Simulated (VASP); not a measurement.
TlCl3, 8 atoms in the cell. The cell holds a amorphous, 8 atoms: a = 6.393 Å, b = 6.394 Å, c = 7.393 Å, α = 116.71°, β = 93.22°, γ = 105.42°. The cell was built by a generator and needn't be a form met in nature.

- Program: VASP 6.6.1
- Task: density of states
- Functional: PBE
- Dispersion: D3(BJ)
- Potentials or basis: VASP PAW PBE potentials, release 64 (Tl_d, Cl)
- Cutoff: 520 eV
- k mesh: 2 × 3 × 3
- Occupations: gaussian, width 0.02 eV
- Spin: no spin polarisation
- Dipole correction: no
- k mesh for the DOS: 3 × 5 × 5
- Occupations for the DOS: gaussian
- Further INCAR settings: ALGO = Normal; EDIFF = 1e-06

Potentials or basis: VASP PAW PBE potentials, release 64 (Tl_d, Cl).

Launch:

```sh
$ cat potpaw_PBE.64/Tl_d/POTCAR potpaw_PBE.64/Cl/POTCAR > POTCAR
$ cp INCAR.step1 INCAR
$ cp KPOINTS.step1 KPOINTS
$ mpirun -np 1 vasp_std > vasp.out
$ cp INCAR.step2 INCAR
$ cp KPOINTS.step2 KPOINTS
$ mpirun -np 1 vasp_std > vasp.out
```

Hardware: 1 thread of Intel(R) Xeon(R) 6975P-C (Granite Rapids) (shared host).

Question: How long does it take, and how much memory?

Answer: Wall time 2.7 min on 1 thread of Intel(R) Xeon(R) 6975P-C (Granite Rapids), on a shared host, peak memory 0.51 GiB. Counts: scf iterations 9, k points 38.
